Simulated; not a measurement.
Computed with DFT PBE, scalar-relativistic, plane waves, PAW. Settings: cutoff 420 eV, Γ-centred meshes spaced at most about 0.3 Å⁻¹, and about 0.25 Å⁻¹ or finer for metals (2π included), Gaussian smearing. No spin polarisation.

Temperature and zero-point effects are left out.

Two forms of Ta2Si2Ge were relaxed alike.

A. Space group P-6m2 (No. 187), hexagonal, a = 2.963 Å, c = 11.644 Å. Ta is surrounded by 1 Ge at 2.60 Å, 3 Si at 2.68 Å and 6 Ta at 2.96 Å; around Si lie 1 Si at 2.32 Å, 3 Ta at 2.68 Å and 6 Si at 2.96 Å; Ge has 2 Ta at 2.60 Å and 6 Ge at 2.96 Å.

B. Space group I4/mmm (No. 139), tetragonal, a = 3.349 Å, c = 17.685 Å. Ta is surrounded by 4 Si at 2.60 Å, 1 Si at 2.77 Å, 4 Ta at 2.92 Å and 4 Ta at 3.35 Å; Si is surrounded by 1 Ge at 2.50 Å, 4 Ta at 2.60 Å and 1 Ta at 2.77 Å; Ge is surrounded by 2 Si at 2.50 Å.

**Question.** Which form is favoured at zero pressure, and by what margin per atom?

**Answer.** B is lower, by 170 meV/atom. A has space group P-6m2 (No. 187), 17.7 Å³/atom and no gap on its mesh; B has space group I4/mmm (No. 139), 19.8 Å³/atom and no gap. Counting Ge or Si atoms around Ta (for each partner element, those within 1.25 times its shortest distance or 1.15 times the sum of covalent radii, where it is the nearest in units of that sum or under 1.3), A has Ta 4 and B has Ta 5. A holds Si–Si pairs (shortest 2.32 Å); in B the shortest Si–Si distance is 3.35 Å. The lower one is the more open, so pressure narrows the difference. Even the lower one lies +0.10 eV/atom against the reference forms of the elements (uncorrected), so neither is stable at this level. Both come from invented guesses. The lowest form computed isn't among them: it has space group Cm (No. 8), 16.8 Å³/atom and lies 192 meV/atom below the best shown.

These runs have no spin–orbit coupling, which can matter for Ta. Cells relaxed within their symmetry can be saddle points. Some types were kept out of the candidates beforehand, so the set may lack a known form.
